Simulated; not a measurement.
Theory: DFT PBE, scalar-relativistic, plane waves, PAW. All cells share a 420 eV cutoff and Γ-centred k meshes spaced at most about 0.3 Å⁻¹ (about 0.25 or finer for metals, 2π included). Spin is collinear.

Each guess is relaxed in cell and atoms at zero pressure, on a coarse mesh first where it starts far from rest and then on a converged one. The steps can't lower the symmetry of the start, but it can rise. Energies are static (0 K, no zero-point motion).

Two unrelaxed guesses for TaH₂Br₃:

Guess 1.

```cif
data_structure
_symmetry_space_group_name_H-M 'P6mm'
_symmetry_Int_Tables_number 183
_cell_length_a 5.9858
_cell_length_b 5.9858
_cell_length_c 4.4210
_cell_angle_alpha 90.000
_cell_angle_beta 90.000
_cell_angle_gamma 120.000
_cell_volume 137.18
loop_
_atom_site_label
_atom_site_type_symbol
_atom_site_symmetry_multiplicity
_atom_site_Wyckoff_symbol
_atom_site_fract_x
_atom_site_fract_y
_atom_site_fract_z
_atom_site_occupancy
Ta1 Ta 1 a 0.00000 0.00000 0.19263 1
H1 H 2 b 0.66667 0.33333 0.49615 1
Br1 Br 3 c 0.00000 0.50000 0.99502 1
```

Guess 2.

```cif
data_structure
_symmetry_space_group_name_H-M 'P6/mmm'
_symmetry_Int_Tables_number 191
_cell_length_a 6.5033
_cell_length_b 6.5033
_cell_length_c 3.5895
_cell_angle_alpha 90.000
_cell_angle_beta 90.000
_cell_angle_gamma 120.000
_cell_volume 131.47
loop_
_atom_site_label
_atom_site_type_symbol
_atom_site_symmetry_multiplicity
_atom_site_Wyckoff_symbol
_atom_site_fract_x
_atom_site_fract_y
_atom_site_fract_z
_atom_site_occupancy
Ta1 Ta 1 a 0.00000 0.00000 0.00000 1
H1 H 2 c 0.33333 0.66667 0.00000 1
Br1 Br 3 g 0.50000 0.00000 0.50000 1
```

**Question.** Do they relax into the same structure? If not, which is lower?

**Answer.** No. Guess 1 ends lower, by 0.55 eV/atom. Guess 1: P6mm at 22.9 Å³/atom → P6/mmm at 20.4 Å³/atom; Guess 2: P6/mmm at 21.9 Å³/atom → P6/mmm at 17.5 Å³/atom. Counting Br or H atoms around Ta (for each partner element, those within 1.25 times its shortest distance or 1.15 times the sum of covalent radii, where it is the nearest in units of that sum or under 1.3), the end of guess 1 has Ta 6 and the end of guess 2 has Ta 12. End of guess 1. Conventional cell: a = 6.411 Å, c = 3.431 Å. Ta is surrounded by 6 Br at 3.21 Å, 2 Ta at 3.43 Å and 6 H at 3.70 Å; around H lie 3 Br at 1.85 Å, 2 H at 3.43 Å, 3 H at 3.70 Å and 3 Ta at 3.70 Å; Br is surrounded by 2 H at 1.85 Å, 2 Ta at 3.21 Å and 4 Br at 3.21 Å. End of guess 2. Conventional cell: a = 6.282 Å, c = 3.067 Å. Ta has 2 Ta at 3.07 Å and 12 Br at 3.50 Å; H has 6 Br at 2.37 Å; Br has 4 H at 2.37 Å, 6 Br at 3.07–3.14 Å and 4 Ta at 3.50 Å.

Ends held by symmetry can be saddle points. Neither end is the lowest form computed: that has space group P3m1 (No. 156) and lies 0.99 eV/atom below the better end. Even the lowest of the cells shown lies +0.79 eV/atom against the elements. These runs have no spin–orbit coupling, which can matter for Ta. With hydrogen, zero-point motion can shift such differences by 10 meV/atom or more. Another magnetic order may lie lower. Some types were kept out of the candidates beforehand, so the set may lack a known form.
